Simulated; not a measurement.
Trial structure of GeF₂, not yet relaxed:

The sheet is periodic along a and b; c holds vacuum.

```
Ge F
1.0
     2.67065    0.00000    0.00000
    -1.33444    2.31337    0.00000
     0.00000    0.00000   24.00000
Ge F
2 4
Direct
  0.99563 0.99563 0.37154
  0.66229 0.32896 0.62846
  0.99717 0.01930 0.44750
  0.01930 0.99717 0.29559
  0.66384 0.35263 0.70441
  0.68596 0.33050 0.55250
```

Level of theory: DFT PBE+D3(BJ), scalar-relativistic, plane waves, PAW. Cutoff 420 eV; k points 8×8×1 on the computed 6-atom cell (Γ-centred); Gaussian smearing, width 0.10 eV; no spin polarisation.

The zero of energy is the elements' standard structures at the same level (F₂ as a molecule); no fitted shifts are applied.

Question: How far from equilibrium is it?

Answer: The largest force is 1.42 eV/Å, and the energy is −1.24 eV/atom against the elements. The shortest distance is 1.82 Å.

Question: Is it a good guess?

Answer: A rough one: relaxing gains about 0.73 eV/atom in 61 ionic steps and ends at −1.963 eV/atom on the finer mesh. The symmetry stays c211 (No. 10). The area per atom grows by 135.1 %, from 1.0 to 2.4 Å². The shortest distance goes from 1.82 Å (Ge–F) to 1.86 Å (Ge–F). In-plane cell: a = 4.035 Å, b = 4.035 Å, γ = 116.9°, thickness 5.19 Å between the outermost nuclei. Ge at height 0.83 Å has 2 F at 1.86–1.87 Å; F at height 1.74 Å has 1 Ge at 1.87 Å; F at height 0.00 Å has 1 Ge at 1.86 Å.

The last run used a 6×6×1 mesh for its 6-atom cell and Gaussian smearing of 0.02 eV. The relaxation can't lower the symmetry of the start, and the grade says only how near the guess is to its own end. A later test with randomly moved atoms came back to the same energy, though modes that don't fit the test's cell weren't probed.

Wall times with 6 atoms in the input, where recorded: PBE+D3(BJ) single point, 9.1 s; PBE+D3(BJ) cell relaxation (2 runs), 2.7 to 12 min each. They ran on one thread of Intel Xeon 6975P-C (Granite Rapids). Launch command: `dft run input.yaml --threads 1 --pin off --max-ram 2560MiB --backend cpu --events-out ev --progress --plain --runs-dir out`. Each time covers all that its run computed. The hosts were shared, and the program was a development build.
